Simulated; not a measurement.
## Structure relaxation of K3Be

Computed with DFT PBE, scalar-relativistic, plane waves, PAW. Cutoff 420 eV, Γ-centred k mesh, Gaussian smearing, no spin polarisation in the final step.

K3Be was placed on the A15 structure type (Pm-3n, No. 223), with Be in place of Si, K in place of Cr, at a guessed volume.

```yaml
crystal:
  lattice:
    - [6.24521, 0.00000, 0.00000]
    - [0.00000, 6.24521, 0.00000]
    - [0.00000, 0.00000, 6.24521]
  atoms:
    - { symbol: K, position: [0.00000, 0.50000, 0.25000] }
    - { symbol: K, position: [0.00000, 0.50000, 0.75000] }
    - { symbol: K, position: [0.25000, 0.00000, 0.50000] }
    - { symbol: K, position: [0.75000, 0.00000, 0.50000] }
    - { symbol: K, position: [0.50000, 0.75000, 0.00000] }
    - { symbol: K, position: [0.50000, 0.25000, 0.00000] }
    - { symbol: Be, position: [0.00000, 0.00000, 0.00000] }
    - { symbol: Be, position: [0.50000, 0.50000, 0.50000] }
```

Cell and atoms relax at zero pressure; the relaxation can't lower the symmetry of the start. After a coarse first stage the cell is made exact in the group found at 0.06 Å.

Energies over the elements count from the elements' standard structures at the same level, with no empirical corrections.

Question: Describe the relaxed structure.

Answer: It keeps Pm-3n (No. 223). The result has the A15 structure. Conventional cell: a = 7.165 Å. Around K lie 2 K at 3.58 Å, 4 Be at 4.01 Å and 8 K at 4.39 Å; Be is coordinated by 12 K at 4.01 Å.

```
K Be
1.0
     7.16528    0.00000    0.00000
     0.00000    7.16528    0.00000
     0.00000    0.00000    7.16528
K Be
6 2
Cartesian
  0.0000 3.5826 1.7913
  0.0000 3.5826 5.3740
  1.7913 0.0000 3.5826
  5.3740 0.0000 3.5826
  3.5826 5.3740 0.0000
  3.5826 1.7913 0.0000
  0.0000 0.0000 0.0000
  3.5826 3.5826 3.5826
```

Question: What are its volume, energy, density and gap?

Answer: The volume per atom is 45.98 Å³ and the density is 1.14 g/cm³. The energy over the elements is 0.66 eV/atom. The gap on the 6×6×6 mesh is 0 eV (a metal).

The final run used a 6×6×6 mesh on its 8-atom cell and 0.10 eV smearing. For metals, differences of a few meV/atom aren't resolved. A structure relaxed within its symmetry needn't be a true minimum.

Cost: 3 runs of about 0.79 core-minutes in all, on Intel Xeon 6975P-C (Granite Rapids) (shared hosts).